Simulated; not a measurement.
Crystal: BIr.

```
B Ir
1.0
     2.73593    0.00000    0.00000
     0.00000    2.73593    0.00000
     0.00000    0.00000    2.73593
B Ir
1 1
Direct
  0.50000 0.50000 0.50000
  0.00000 0.00000 0.00000
```

The cell was built by a generator and needn't be a form met in nature.

Program: an electronic-structure code. Alike in all runs: potentials or basis built-in PAW; no spin polarisation; cell as given; k mesh 5 × 5 × 5; smearing fermi-dirac 0.05 eV; the mesh is coarse, so values aren't converged.

Order these runs on this cell by their pressure, lowest first.
A. level PBEsol0; cutoff (eV) 420
B. level r2SCAN0; cutoff (eV) 500
C. level HSE06; cutoff (eV) 420; points for each segment of the path 4
D. level B3LYP; cutoff (eV) 420
E. level r2SCAN50; cutoff (eV) 500

E (-19.1 GPa), A (-14.0 GPa), B (-11.9 GPa), C (-8.5 GPa), D (5.3 GPa).

Caveats: all runs use coarse meshes; the PAW data sets come from PBE, with cores solved anew for the run's functional, which leaves a small shift of forces and pressure; the thresholds are loose for stress; so large a pressure means that the cell lies far from this level's equilibrium, or that cutoff or potentials fall short (some runs).

Wall times with 2 atoms in the input: B3LYP single point, 8.8 s; r2SCAN50 single point, 12 s; HSE06 band structure, 13 s; r2SCAN0 single point, 14 s; PBEsol0 single point, 18 s. They ran on one NVIDIA H100 GPU, with 2 threads of AMD EPYC 7R13 (Zen 3). Each time covers all that its run computed. The hosts were shared, so the times are rough. The program was a development build.
